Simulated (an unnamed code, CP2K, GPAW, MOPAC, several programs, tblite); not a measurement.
**Many methods on one cell: Ga2BiP (ordering on zincblende)**

Ga2BiP as one 4-atom ordering (R3m) on the zincblende lattice, relaxed with r2SCAN in the unnamed code, was computed with several methods. Space group R3m (No. 160), trigonal; a = 4.166 Å, c = 20.595 Å in the conventional setting, 25.80 Å³ an atom. P is surrounded by 4 Ga at 2.36–2.49 Å; Bi is surrounded by 4 Ga at 2.65–2.75 Å; Ga is surrounded by 3 P at 2.49 Å and 1 Bi at 2.75 Å; Ga is surrounded by 1 P at 2.36 Å and 3 Bi at 2.65 Å. Computed, not measured; no magnetism was allowed, and whether the structure is a known phase isn't checked.

```cif
data_structure
_symmetry_space_group_name_H-M 'R3m:H'
_symmetry_Int_Tables_number 160
_cell_length_a 4.1661
_cell_length_b 4.1661
_cell_length_c 20.5949
_cell_angle_alpha 90.000
_cell_angle_beta 90.000
_cell_angle_gamma 120.000
_cell_volume 309.57
loop_
_atom_site_label
_atom_site_type_symbol
_atom_site_symmetry_multiplicity
_atom_site_Wyckoff_symbol
_atom_site_fract_x
_atom_site_fract_y
_atom_site_fract_z
_atom_site_occupancy
P1 P 3 a 0.66667 0.33333 0.33319 1
Bi1 Bi 3 a 0.33333 0.66667 0.16791 1
Ga1 Ga 3 a 0.33333 0.66667 0.30134 1
Ga2 Ga 3 a 0.00000 0.00000 0.11422 1
```

Gaps and times are for a single point on this cell; volume and bulk modulus come from each method's own relaxation or energy curve at fixed shape, which is too stiff where a cell has free coordinates or axes. Times are rough, from shared hosts (Arm Neoverse V2), and each method has its own mesh and cell size. A double dagger marks a value from a curve with shape and coordinates held. PM7 (MOPAC), GFN1-xTB (tblite) treat a cluster of cells at its zone centre, which samples few k points: where these miss a band edge, the gap comes out too large for that reason alone. Gaps from k meshes are read at a limited set of points (mesh, symmetry points, PBE's band edges), so each method's own least gap may be somewhat smaller. xTB and the PM methods were fitted mostly to molecules, and can miss a solid's gap by electronvolts. Minimal bases can be far off for gaps. d marks a direct gap, i an indirect one (no mark: not told apart), a dash a value that wasn't computed or didn't pass its checks.

| method | kind | gap (eV) | own volume (Å³/atom) | bulk modulus (GPa) | atoms computed | processor time |
| --- | --- | --- | --- | --- | --- | --- |
| light PBE (260 eV and a coarse mesh) | light plane-wave | overlap 0.33 | – | – | 4 | 3.3 s |
| GFN1-xTB (tblite) | tight binding | 0 | – | – | 108 | – |
| PBE/single zeta (GPAW) | small basis | overlap 0.33 | – | – | 4 | – |
| PBE | semilocal | overlap 0.46 | 26.85 | 49‡ | 4 | 20 s |
| PBE/SZV (CP2K) | small basis | overlap 0.22 | – | – | 4 | – |
| r2SCAN | semilocal | overlap 0.35 | 25.80 | 58‡ | 4 | 52 s |
| PBE/DZVP (CP2K) | small basis | overlap 0.36 | – | – | 4 | – |
| PM7 (MOPAC) | semi-empirical | 2.64 | – | – | 108 | – |

Runs without a result: GFN2-xTB (tblite) (single point).

With PBE and r2SCAN the bands overlap or touch, or nearly. Semilocal functionals can close a real gap, so this doesn't show a metal; small gaps of other methods may in turn close between the points read or with spin-orbit coupling, and the solid may be a semimetal.

Spin-orbit coupling is left out; in compounds of Pb, Bi, Tl or Hg it can lower a gap by up to about 1 eV, split its edges or invert the bands.
